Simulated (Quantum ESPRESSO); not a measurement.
A run of Quantum ESPRESSO 7.5:

The input pw.in:

```
&CONTROL
  calculation = 'scf'
  prefix = 'pwscf'
  outdir = './tmp'
  pseudo_dir = './pseudo'
  tprnfor = .true.
  tstress = .true.
  disk_io = 'low'
/
&SYSTEM
  ibrav = 0
  celldm(1) = 8
  nat = 4
  ntyp = 2
  ecutwfc = 55
  ecutrho = 440
  nbnd = 16
  occupations = 'smearing'
  smearing = 'fd'
  degauss = 0.00367493
/
&ELECTRONS
  conv_thr = 8d-10
  electron_maxstep = 120
  mixing_beta = 0.5
/
ATOMIC_SPECIES
Mg    24.3050 Mg.pbe-n-kjpaw_psl.0.3.0.UPF
Se    78.9710 Se_pbe_v1.uspp.F.UPF
CELL_PARAMETERS alat
  1.2977198107760   0.0000000000000   0.0000000000000
 -0.6488610864668   1.1238579208374   0.0000000000000
  0.0000000000000   0.0000000000000   0.8469020221699
ATOMIC_POSITIONS crystal
Mg    -0.0021440000   -0.0021700000    0.0050780000
Se     0.4997990000    0.0019450000    0.5010620000
Se    -0.0019890000    0.4956860000    0.5016270000
Se     0.5009820000    0.5006160000    0.5033540000
K_POINTS automatic
4 4 6 0 0 0
```

scf2.in

```
&CONTROL
  calculation = 'scf'
  prefix = 'pwscf'
  outdir = './tmp'
  pseudo_dir = './pseudo'
  tprnfor = .true.
  tstress = .true.
  disk_io = 'low'
/
&SYSTEM
  ibrav = 0
  celldm(1) = 8
  nat = 4
  ntyp = 2
  ecutwfc = 55
  ecutrho = 440
  nbnd = 16
  occupations = 'smearing'
  smearing = 'fd'
  degauss = 0.00367493
/
&ELECTRONS
  conv_thr = 1d-11
  electron_maxstep = 120
  mixing_beta = 0.5
  startingpot = 'file'
  startingwfc = 'file'
/
ATOMIC_SPECIES
Mg    24.3050 Mg.pbe-n-kjpaw_psl.0.3.0.UPF
Se    78.9710 Se_pbe_v1.uspp.F.UPF
CELL_PARAMETERS alat
  1.2977198107760   0.0000000000000   0.0000000000000
 -0.6488610864668   1.1238579208374   0.0000000000000
  0.0000000000000   0.0000000000000   0.8469020221699
ATOMIC_POSITIONS crystal
Mg    -0.0021440000   -0.0021700000    0.0050780000
Se     0.4997990000    0.0019450000    0.5010620000
Se    -0.0019890000    0.4956860000    0.5016270000
Se     0.5009820000    0.5006160000    0.5033540000
K_POINTS automatic
4 4 6 0 0 0
```

Potentials or basis: SSSP 1.3 efficiency PBE.

Run with:

```sh
$ OMP_NUM_THREADS=1 pw.x -in pw.in > pw.out
$ OMP_NUM_THREADS=1 pw.x -in scf2.in > scf2.out
```

Hardware: 1 thread of Arm Neoverse V2, with other jobs on the host.

Question: Estimate the wall time of this run.

Answer: Wall time 100 s on 1 thread of Arm Neoverse V2, with other jobs on the host, peak memory 0.42 GiB. Counts: scf iterations 13, k pools 1, bands 16, k points 52, g dense 98571.
